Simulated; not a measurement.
# Two states of NiCl$_{2}$

```yaml
crystal:
  lattice:
    - [5.71218, 0.00000, 0.00000]
    - [0.00000, 5.71218, 0.00000]
    - [0.00000, 0.00000, 3.75491]
  atoms:
    - { symbol: Ni, position: [0.00000, 0.00000, 0.00000] }
    - { symbol: Ni, position: [0.50000, 0.50000, 0.50000] }
    - { symbol: Cl, position: [0.30400, 0.30400, 0.00000] }
    - { symbol: Cl, position: [0.69600, 0.69600, 0.00000] }
    - { symbol: Cl, position: [0.80400, 0.19600, 0.50000] }
    - { symbol: Cl, position: [0.19600, 0.80400, 0.50000] }
```

Level: PBE, with U_eff = 1.69 eV on Ni d (all-electron-ortho-atomic projectors); 420 eV; 4×4×6 Γ-centred mesh; fermi-dirac occupations (width 0.1 eV); the program, fixed geometry.

State A: Ni1 down, Ni2 up (collinear spin). State B: Ni1 up, Ni2 up (collinear spin).

Which state is lower, and how do they differ?

State A is lower by 29.8 meV an atom at zero smearing.

| state | free energy (meV/atom) | largest moment in a small sphere (μB) | net moment (μB/cell) | gap on mesh (eV) | pressure (GPa) | largest force (eV/Å) |
| --- | --- | --- | --- | --- | --- | --- |
| A | 0.0 | 1.51 | 0.00 | 1.30 | -2.7 | 0.11 |
| B | 29.5 | 1.59 | 3.99 | 0.78 | -2.1 | 0.11 |

Origin: a known structure type with other elements, at an estimated volume, so it need not be a known compound. Caveats: gaps of Fe, Co and Ni magnets come out low on these datasets.

Run times: of two timed runs behind this (inputs of 6 atoms), the shorter took 60 s of wall time and the longer 2.7 min, on one thread (processor not recorded). The program was a development build.
